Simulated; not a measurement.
This log comes from an electronic-structure code, run on ZnO built on the 4H polytype prototype. The starting cell comes from a relaxation with PBEsol.

Starting structure:
```
CELL_PARAMETERS angstrom
3.22244 0.00000 0.00000
-1.61122 2.79072 0.00000
0.00000 0.00000 10.47002
ATOMIC_POSITIONS crystal
Zn 0.00000 0.00000 0.99949
Zn 0.33333 0.66667 0.24963
Zn 0.00000 0.00000 0.49949
Zn 0.66667 0.33333 0.74963
O 0.00000 0.00000 0.18806
O 0.33333 0.66667 0.43782
O 0.00000 0.00000 0.68806
O 0.66667 0.33333 0.93782
```

Abridged output:
```
Functional definition: r2SCAN+rVV10
Crystal: 8 atoms, lattice volume = 94.156 Å³
Basis set: ecut = 500 eV, 2361 PW (Γ)
Bands: 44, of which v1, the nominal top of the filled ones, is band 36 counted from 1 (35 counted from 0)
Symmetry: 12 space group operations
Space group: P63mc (ITA 186)
k-points: 38 of 288
preconditioner: auto → Resta (q_TF=auto, 2.609 Å⁻¹)  ε∞=6.6  [insulator: Δε(μ)=1.240 eV  σ=0.030 eV  ℏωp=32.5 eV]
rVV10 density: all electrons in the spheres
SCF 1 converged in 9 iterations: F = -15574.093228 eV  dr2 = 3.12e-8
relax step 1: F+E_penalty+E_count = -15574.09322811 eV  max|allowed force component| = 4.057e-3 eV/Å  Δτ_max = 0.0000 Å  P = -0.960 GPa  Ω = 94.156 Å³
SCF 2 converged in 5 iterations: F = -15574.094840 eV  dr2 = 2.59e-7
relax step 2: F+E_penalty+E_count = -15574.09483973 eV  max|allowed force component| = 3.460e-3 eV/Å  Δτ_max = 0.0003 Å  P = -0.451 GPa  Ω = 93.839 Å³
SCF 3 converged in 5 iterations: F = -15574.095412 eV  dr2 = 1.59e-7
relax step 3: F+E_penalty+E_count = -15574.09541173 eV  max|allowed force component| = 1.899e-3 eV/Å  Δτ_max = 0.0003 Å  P = +0.006 GPa  Ω = 93.559 Å³
SCF 4 converged in 6 iterations: F = -15574.095029 eV  dr2 = 3.23e-11
relax step 4: F+E_penalty+E_count = -15574.09502882 eV  max|allowed force component| = 1.910e-3 eV/Å  Δτ_max = 0.0000 Å  P = +0.006 GPa  Ω = 93.559 Å³  (SCF on a basis re-selected at this cell)
SCF converged after 6 iterations
Free energy (F): -15574.095029 eV
Fermi energy:    7.689646 eV
--- Per-component energies (eV) ---
  E_band       = 106.147535
  E_kinetic    = 1225.880481
  E_local      = -7968.619599
  E_nonlocal   = 2683.756009
  E_hartree    = 3287.012843
  E_xc         = -780.337499
  E_vxc        = -630.352559
  E_paw        = -8056.770607
  E_vpaw       = -1816.841352
  E_vtau       = 38.296155
  E_ewald      = -5964.161421
  E_core_change = -0.858239
--- Forces (eV/Å), atoms counted from 1 ---
  atom   1  Zn      0.00000      0.00000    -0.00163
  atom   2  Zn      0.00000      0.00000    -0.00189
  atom   3  Zn      0.00000      0.00000    -0.00163
  atom   4  Zn      0.00000      0.00000    -0.00189
  atom   5  O       0.00000      0.00000      0.00189
  atom   6  O       0.00000      0.00000      0.00171
  atom   7  O       0.00000      0.00000      0.00189
  atom   8  O       0.00000      0.00000      0.00171
--- Stress (GPa, compression-positive) ---
        0.001693       0.000000       0.000000
        0.000000       0.001693       0.000000
        0.000000       0.000000       0.015873
  P = ⅓ Tr σ = 0.0064 GPa (0.064 kbar)
--- Relaxed structure (3 steps of the walk, 3 accepted, 1 SCFs on fresh bases) ---
  F+E_penalty+E_count = -15574.09502882 eV   max|allowed force component| = 1.910e-3 eV/Å
  cell:  # Å, volume = 93.5595 Å³
    - [3.216478, 0.000000, 0.000000]
    - [-1.608239, 2.785552, 0.000000]
    - [0.000000, 0.000000, 10.442294]
  atoms:
    - { symbol: Zn, position: [0.000000, 0.000000, -0.000571] }
    - { symbol: Zn, position: [0.333333, 0.666667, 0.249587] }
    - { symbol: Zn, position: [0.000000, 0.000000, 0.499429] }
    - { symbol: Zn, position: [0.666667, 0.333333, 0.749587] }
    - { symbol: O, position: [0.000000, 0.000000, 0.188116] }
    - { symbol: O, position: [0.333333, 0.666667, 0.437869] }
    - { symbol: O, position: [0.000000, 0.000000, 0.688116] }
    - { symbol: O, position: [0.666667, 0.333333, 0.937869] }
```

Task: Write the input file that gave this output.

Result:
```yaml
crystal:
  # lattice and atoms as above
kpoints:
  mp_grid: { grid: [12, 12, 2] }
hamiltonian:
  xc: r2scan
  dispersion: rvv10
scf:
  occupations: { method: fermi_dirac, width: 0.03 }
relax:
  f_tol: 0.01
  cell: {}
  max_steps: 120
```
The term E_vtau belongs to a meta-GGA, which reads the kinetic-energy density. The relax steps with a changing cell volume need the relax block with cell. Keys that aren't typed take their defaults; thresholds and the kind of smearing can't be read off these lines.

Command: `dft run input.yaml --threads 4 --pin off --max-ram 4608MiB --backend cpu --events-out ev --progress --plain --runs-dir out`. It took 18 s on 4 threads of Intel(R) Xeon(R) 6975P-C (Granite Rapids) (shared host); peak host memory 0.78 GiB.

The calculation is spin-unpolarised, and the structure need not be a phase that has been made.
